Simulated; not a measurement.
YbSe under several functionals and dispersion corrections (calculated)

Starting cell:

```cif
data_structure
_symmetry_space_group_name_H-M 'Fm-3m'
_symmetry_Int_Tables_number 225
_cell_length_a 5.8670
_cell_length_b 5.8670
_cell_length_c 5.8670
_cell_angle_alpha 90.000
_cell_angle_beta 90.000
_cell_angle_gamma 90.000
_cell_volume 201.95
loop_
_atom_site_label
_atom_site_type_symbol
_atom_site_symmetry_multiplicity
_atom_site_Wyckoff_symbol
_atom_site_fract_x
_atom_site_fract_y
_atom_site_fract_z
_atom_site_occupancy
Yb1 Yb 4 b 0.50000 0.00000 0.00000 1
Se1 Se 4 a 0.00000 0.00000 0.00000 1
```

Plane waves and PAW, scalar-relativistic (no spin–orbit coupling), 8×8×8 k-mesh. No spin polarisation. In the setting of the table the starting cell (space group Fm-3m) has 4.149 × 4.149 × 4.149 Å, angles 60.0 / 60.0 / 60.0°. Each functional was followed to zero pressure by scaling the cell, shape and atoms held, then fitted over four more volumes within ±4 % of it.

(1) What cell, stiffness and gap does each give?

## Answers

(1) 
| functional | V0 (Å³/atom) | cell | B0 (GPa) | B′ from the pressures | gap on the mesh | cutoff (eV) |
| --- | --- | --- | --- | --- | --- | --- |
| PBE + D3(BJ) | 23.82 | 4.069 × 4.069 × 4.069 Å, angles 60.0 / 60.0 / 60.0° | 57 | 4.4 | zero (metallic on this mesh) | 420 |
| RPBE + D4 | 24.23 | 4.092 × 4.092 × 4.092 Å, angles 60.0 / 60.0 / 60.0° | 52 | 4.5 | zero (metallic on this mesh) | 420 |
| revPBE + D4 | 24.14 | 4.087 × 4.087 × 4.087 Å, angles 60.0 / 60.0 / 60.0° | 54 | 4.5 | zero (metallic on this mesh) | 420 |
| PBE + D3(BJ)-ATM | 23.97 | 4.077 × 4.077 × 4.077 Å, angles 60.0 / 60.0 / 60.0° | 57 | 4.4 | zero (metallic on this mesh) | 420 |
| PBEsol + D3(BJ) | 22.33 | 3.982 × 3.982 × 3.982 Å, angles 60.0 / 60.0 / 60.0° | 67 | 4.5 | zero (metallic on this mesh) | 420 |

The volumes span 8.5 %, from PBEsol + D3(BJ) to RPBE + D4, and the stiffness falls as the cell grows. The zeros are band overlaps of 0.16 to 0.23 eV, small enough to be the functionals' gap error.

Caveats: without a Hubbard U or exact exchange f levels lie too near the Fermi level, so a zero gap can be false.

Points behind the fit for revPBE + D4:

| V (Å³/atom) | E − Emin (meV/atom) | P (GPa) |
| --- | --- | --- |
| 23.174 | 7.05 | 2.42 |
| 23.657 | 1.71 | 1.15 |
| 24.140 | 0.00 | 0.01 |
| 24.623 | 1.55 | -1.01 |
| 25.105 | 6.01 | -1.92 |

Time and hardware: 30 of the runs behind this (inputs of 2 atoms) took 0.74 to 1.2 s of wall time each (median 0.9 s), on 4 threads of Arm Neoverse V1. Launch command: `dft run input.yaml --threads 4 --pin off --max-ram 6144MiB --backend cpu --events-out ev --progress --plain --runs-dir out`. The hosts were shared with other jobs. The program was a development build.
